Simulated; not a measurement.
All numbers below come from DFT PBE, scalar-relativistic, plane waves, PAW. All cells share a 420 eV cutoff and Γ-centred k meshes spaced at most about 0.3 Å⁻¹ (about 0.25 or finer for metals, 2π included). No spin polarisation.

Each guess is relaxed in cell and atoms at zero pressure, on a coarse mesh first where it starts far from rest and then on a converged one. The steps can't lower the symmetry of the start, but it can rise. Energies are static (0 K, no zero-point motion).

Two unrelaxed guesses for AlInAsP₃:

A.

```
Al In P As
1.0
     6.19860    0.00000    0.00000
    -3.09930    5.36815    0.00000
     0.00000    0.00000    3.86585
Al In P As
1 1 3 1
Direct
  0.00000 0.00000 0.00000
  0.33333 0.66667 0.00000
  0.01296 0.50648 0.50000
  0.49352 0.50648 0.50000
  0.49352 0.98704 0.50000
  0.66667 0.33333 0.00000
```

B.

```
Al In P As
1.0
     5.13891    0.00000    0.00000
     0.00000    5.13891    0.00000
     0.00000    0.00000    5.65967
Al In P As
1 1 3 1
Direct
  0.00000 0.00000 0.75217
  0.50000 0.50000 0.67107
  0.00000 0.00000 0.03047
  0.50000 0.50000 0.98261
  0.50000 0.50000 0.28647
  0.00000 0.00000 0.30623
```

Question: Where do they end, and which end is lower?

Answer: B ends lower, by 0.47 eV/atom. A: P-6m2 at 21.4 Å³/atom → P-6m2 at 22.4 Å³/atom; B: P4mm at 24.9 Å³/atom → P4mm at 19.9 Å³/atom. The shortest distance is 2.57 Å (As–P) in the end of A and 2.26 Å (P–P) in the end of B. The end of B holds P–P nets (shortest 2.26 Å); in the end of A the shortest P–P distance is 2.98 Å. End of A. Conventional cell: a = 6.366 Å, c = 3.822 Å. Al has 3 As at 3.68 Å, 3 In at 3.68 Å, 12 P at 3.71 Å and 2 Al at 3.82 Å; around In lie 6 P at 2.73 Å, 3 Al at 3.68 Å and 3 As at 3.68 Å; P is surrounded by 2 As at 2.57 Å, 2 In at 2.73 Å, 2 P at 2.98 Å, 2 P at 3.38 Å and 4 Al at 3.71 Å; As has 6 P at 2.57 Å, 3 Al at 3.68 Å and 3 In at 3.68 Å. End of B. Conventional cell: a = 3.426 Å, c = 10.180 Å. Al is surrounded by 1 P at 2.42 Å and 4 In at 3.00 Å; In has 4 Al at 3.00 Å, 1 P at 3.37 Å, 4 In at 3.43 Å and 4 As at 3.54 Å; around P on its first site lie 1 Al at 2.42 Å and 4 P at 2.45 Å; As is surrounded by 4 P at 2.55 Å, 1 P at 3.40 Å, 4 As at 3.43 Å and 4 In at 3.54 Å; 2 more sites not described.

Ends held by symmetry can be saddle points. Even the lowest of the cells shown lies +0.19 eV/atom against the elements. Some candidate types were left out of the draw beforehand, so a known form may be missing.
